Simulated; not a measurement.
All numbers below come from DFT PBE, scalar-relativistic, plane waves, PAW. All cells share a 420 eV cutoff and Γ-centred k meshes spaced about 0.3 Å⁻¹ or finer (0.25 for metals, 2π included). No spin polarisation.

All energies are static (0 K, no zero-point motion).

Compare these two cells of MgZn₂O₃, each relaxed at this level.

A.

```xyz
12
Lattice="3.2912 0.0000 0.0000 -1.6456 2.8503 0.0000 0.0000 0.0000 15.7094" Properties=species:S:1:pos:R:3 pbc="T T T"
Mg    0.0000    1.9002   15.6818
Mg    1.6456    0.9501    7.8271
Zn    0.0000    1.9002   10.4698
Zn    1.6456    0.9501   13.1049
Zn    1.6456    0.9501    2.6151
Zn    0.0000    1.9002    5.2502
O     0.0000    1.9002    1.9758
O     0.0000    1.9002   12.4811
O     1.6456    0.9501   15.1095
O     1.6456    0.9501    9.8305
O     1.6456    0.9501    4.6264
O     0.0000    1.9002    7.2548
```

B.

```xyz
12
Lattice="4.9236 -2.8427 0.0000 4.9236 2.8427 0.0000 0.0000 0.0000 5.2621" Properties=species:S:1:pos:R:3 pbc="T T T"
Mg    4.9236   -0.9582    2.6252
Mg    4.9236    0.9582    5.2562
Zn    3.2826   -1.8878    0.0081
Zn    3.2826    1.8878    2.6391
Zn    6.5646    1.8878    2.6391
Zn    6.5646   -1.8878    0.0081
O     3.2919   -1.8962    3.2574
O     3.2919    1.8962    0.6264
O     6.5553    1.8962    0.6264
O     6.5553   -1.8962    3.2574
O     4.9236   -0.9256    0.6313
O     4.9236    0.9256    3.2623
```

Question: Which arrangement of the elements on these sites is preferred, and by what margin?

Answer: B is lower, by 3 meV/atom. The two share one framework of sites and differ in which element sits where. A has Mg and Zn ordered on wurtzite sites, space group P6_3mc (No. 186), 12.3 Å³/atom and a gap of 1.35 eV on its mesh; B has Mg and Zn ordered on wurtzite sites, space group Cmc2_1 (No. 36), 12.3 Å³/atom and a gap of 1.62 eV. Counting O atoms around Mg and Zn (those within 1.25 times the shortest such distance or 1.15 times the sum of covalent radii), A and B both have Mg 4, Zn 4. Both come from trial cells of a structure search.

Kohn–Sham gaps at this level usually fall short of measured ones. With atoms moved at random, A and B came back.

Wall time of the runs, where recorded: PBE cell relaxation (2 runs, 12 atoms), 3.7 to 4.8 min each on one thread; PBE phonon run, 20 min on 3 threads. They ran on Intel Xeon Platinum 8259CL (Skylake/Cascade Lake). Launch command of the longest: `dft run input.yaml --threads 3 --pin off --max-ram 7680MiB --backend cpu --events-out ev --progress --plain --runs-dir out`. This isn't a like-for-like benchmark. The hosts were shared, and the program was a development build.
